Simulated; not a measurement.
What a change of settings does to a run on SnS2

The cell is built from the fluorite type as a first guess.

First run: DFT, PBE, PAW with the program's default frozen-core files, scalar-relativistic.

Command: `dft run input.yaml --threads 1 --pin off --max-ram 3072MiB --backend cpu --events-out ev --progress --plain --runs-dir out` The run took about 20 s on 1 thread of a shared machine.

```yaml
crystal:
  lattice:
    - [0.0, 2.8665176312, 2.8665176312]
    - [2.8665176312, 0.0, 2.8665176312]
    - [2.8665176312, 2.8665176312, 0.0]
  atoms:
    - { symbol: Sn, position: [0.0, 0.0, 0.0] }
    - { symbol: S, position: [0.25, 0.25, 0.25] }
    - { symbol: S, position: [0.75, 0.75, 0.75] }
kpoints:
  mp_grid: { grid: [10, 10, 10] }
scf:
  occupations: { method: fermi_dirac, width: 0.05 }
hamiltonian:
  xc: pbe
  pseudopotentials: { kind: paw }
output:
  forces: true
  stress: true
  write_density: true
  write_potential: true
  elf: true
  volumetric_format: npy
relax:
  f_tol: 0.005
  max_steps: 80
  cell: {}
```

Result: converged; relaxed volume 22.850 Å³/atom; 48 SCF iterations in all.

Spin–orbit coupling is left out, though it moves levels of the heavy atoms by tenths of an eV or more.

The input is then changed:

```diff
@@ -15,11 +15,8 @@
   xc: pbe
   pseudopotentials: { kind: paw }
+  dispersion: d3bj
 output:
   forces: true
   stress: true
-  write_density: true
-  write_potential: true
-  elf: true
-  volumetric_format: npy
 relax:
   f_tol: 0.005
```

Task: Predict the outcome of the changed run.

Result: It converged; relaxed volume 21.985 Å³/atom; 42 SCF iterations in all.
